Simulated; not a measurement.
**GaSI: convergence with k mesh**

GaSI:

```
Ga S I
1.0
     3.96183    0.00000    0.00000
    -1.98092    3.43105    0.00000
     0.00000    0.00000    6.72409
Ga S I
1 1 1
Direct
  0.66173 0.31774 0.98904
  0.98962 0.99253 0.23862
  0.33928 0.67106 0.76890
```

The cell was built by a generator and needn't be a form met in nature.

The cell isn't the ideal one: atoms moved at random, drawn with an rms of 0.05 Å.

| Property | Result |
| --- | --- |
| Program | unnamed code |
| Task | convergence study |
| Functional | r2SCAN |
| Potentials or basis | built-in PAW earlier set |
| Cutoff | 1300 eV |
| Density cutoff | 10400 eV |
| k mesh | 3 × 3 × 2 |
| Occupations | methfessel-paxton, width 0.1 eV |
| Spin | no spin polarisation |

These are the settings of the first run; the series varies k mesh, with any setting tied to it.

Hardware: 2 threads of Arm Neoverse V2 (shared host).

Question: The values tried are 3 × 3 × 2, 4 × 4 × 2, 5 × 5 × 3, 6 × 6 × 3, 7 × 7 × 4, 9 × 9 × 5, 11 × 11 × 6, 13 × 13 × 7, loosest first. From which on does the energy stay within 1 meV/atom of the tightest run that finished?

Answer: From 7 × 7 × 4 on.

```csv
k mesh,"energy less the tightest run, at zero smearing (meV/atom)",pressure (GPa),largest force (eV/Å),gap on the mesh (eV),SCF cycles,CPU time (s),peak memory (GiB)
3 × 3 × 2,80.11,-3.06,4.274,0.559,9,83,3.3
4 × 4 × 2,16.54,-3.74,4.289,0.138,9,100,3.4
5 × 5 × 3,4.94,-3.87,4.313,0.233,9,140,3.5
6 × 6 × 3,1.90,-3.91,4.309,0.156,9,180,3.5
7 × 7 × 4,0.51,-3.92,4.309,0.217,9,270,3.7
9 × 9 × 5,0.08,-3.92,4.300,0.158,9,490,4.2
11 × 11 × 6,0.00,-3.92,4.299,0.149,9,820,5.3
13 × 13 × 7,timed out after 340 s,-,-,-,-,-,-
```

Against the tightest run, the pressure stays within 0.1 GPa from 5 × 5 × 3 on; the largest force stays within 0.005 eV/Å from 9 × 9 × 5 on; the gap on the mesh stays within 0.01 eV from 9 × 9 × 5 on. Meshes of other sizes hit other points, so gaps and Fermi surfaces needn't settle smoothly. The tightest run that finished is the yardstick and may itself not be fully converged.

Caveat, for the tightest run too: odd divisions of the mesh miss points on the zone boundary, where band edges often lie, so the gap on the mesh can be too wide; spin-orbit coupling is left out, which moves the levels of the heavy elements; the PAW data sets come from PBE, with cores solved anew for the run's functional, which leaves a small shift of forces and pressure.
